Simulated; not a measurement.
A relaxation of cell and atoms of AlGa2P3 as one 6-atom ordering (I-4m2) on the zincblende lattice with the program, at the level r2SCAN. It starts from the PBE minimum.

```yaml
crystal:
  lattice:
    - [-1.9478882002, 1.9478882002, 8.2541567281]
    - [1.9478882002, -1.9478882002, 8.2541567281]
    - [1.9478882002, 1.9478882002, -8.2541567281]
  atoms:
    - { symbol: Al, position: [0.0, 0.0, 0.0] }
    - { symbol: P, position: [0.4170280904, 0.9170280904, 0.5] }
    - { symbol: Ga, position: [0.3333188651, 0.3333188651, 0.0] }
    - { symbol: P, position: [0.75, 0.25, 0.5] }
    - { symbol: Ga, position: [0.6666811349, 0.6666811349, 0.0] }
    - { symbol: P, position: [0.0829719096, 0.5829719096, 0.5] }
kpoints:
  mp_grid: { grid: [8, 8, 8] }
hamiltonian:
  xc: r2scan
scf:
  occupations: { method: fermi_dirac, width: 0.02 }
relax:
  f_tol: 0.005
  cell: {}
```

The trajectory has 4 recorded frames, each with fractional positions and then forces in eV/Å along x, y and z. Some frames, the last among them, repeat a geometry solved again on a basis re-selected at its cell; pressure is positive in compression.

Step 1: energy 0.0 meV/atom from step 1, largest force component 0.072 eV/Å, pressure -2.10 GPa; a = 8.702 Å, b = 8.702 Å, c = 8.702 Å, α = 154.13°, β = 154.13°, γ = 36.91°
```
Al 0.0000 0.0000 0.0000     0.000   0.000   0.000
P  0.4170 0.9170 0.5000     0.000   0.000  -0.072
Ga 0.3333 0.3333 0.0000     0.000   0.000  -0.011
P  0.7500 0.2500 0.5000     0.000   0.000   0.000
Ga 0.6667 0.6667 0.0000     0.000   0.000   0.011
P  0.0830 0.5830 0.5000     0.000   0.000   0.072
```

**Question.** How does the relaxation go on, and where does it end?

**Answer.**
Step 2: energy -3.5 meV/atom from step 1, largest force component 0.011 eV/Å, pressure -0.43 GPa; a = 8.644 Å, b = 8.644 Å, c = 8.644 Å, α = 154.13°, β = 154.13°, γ = 36.91°
```
Al 0.0000 0.0000 0.0000     0.000   0.000   0.000
P  0.4166 0.9166 0.5000     0.000   0.000  -0.011
Ga 0.3331 0.3331 0.0000     0.000   0.000   0.007
P  0.7500 0.2500 0.5000     0.000   0.000   0.000
Ga 0.6669 0.6669 0.0000     0.000   0.000  -0.007
P  0.0834 0.5834 0.5000     0.000   0.000   0.011
```

Step 3: energy -3.7 meV/atom from step 1, largest force component 0.003 eV/Å, pressure +0.02 GPa; a = 8.631 Å, b = 8.631 Å, c = 8.631 Å, α = 154.14°, β = 154.14°, γ = 36.89°
```
Al 0.0000 0.0000 0.0000     0.000   0.000   0.000
P  0.4166 0.9166 0.5000     0.000   0.000  -0.001
Ga 0.3331 0.3331 0.0000     0.000   0.000  -0.003
P  0.7500 0.2500 0.5000     0.000   0.000   0.000
Ga 0.6669 0.6669 0.0000     0.000   0.000   0.003
P  0.0834 0.5834 0.5000     0.000   0.000   0.001
```

Step 4: energy -3.6 meV/atom from step 1, largest force component 0.003 eV/Å, pressure +0.02 GPa; a = 8.631 Å, b = 8.631 Å, c = 8.631 Å, α = 154.14°, β = 154.14°, γ = 36.89°
```
Al 0.0000 0.0000 0.0000     0.000   0.000   0.000
P  0.4166 0.9166 0.5000     0.000   0.000  -0.001
Ga 0.3331 0.3331 0.0000     0.000   0.000  -0.003
P  0.7500 0.2500 0.5000     0.000   0.000   0.000
Ga 0.6669 0.6669 0.0000     0.000   0.000   0.003
P  0.0834 0.5834 0.5000     0.000   0.000   0.001
```

In 3 steps the volume changed by -2.5 %; between the first SCF and the last, each on a basis chosen for its cell, the energy fell by 3.6 meV an atom. At the end: space group I-4m2 (No. 119), tetragonal; conventional cell a = 3.862 Å, c = 16.376 Å, 20.36 Å³ an atom. Around Al lie 4 P at 2.37 Å; around P lie 2 Al at 2.37 Å and 2 Ga at 2.37 Å; around Ga lie 4 P at 2.36–2.37 Å; around P lie 4 Ga at 2.36 Å.

Run as `dft run input.yaml --threads 4 --pin off --max-ram 6451MiB --backend cpu --events-out ev --progress --plain --runs-dir out`.

**Question.** It ran on 4 threads of Arm Neoverse V2, with other jobs on the host, load about 0.8 per core. About how long did it take, and how much host memory at the peak?

**Answer.** About 41 s, with a peak of 0.72 GiB.

Computed, not measured; no magnetism was allowed, and whether the structure is a known phase isn't checked.
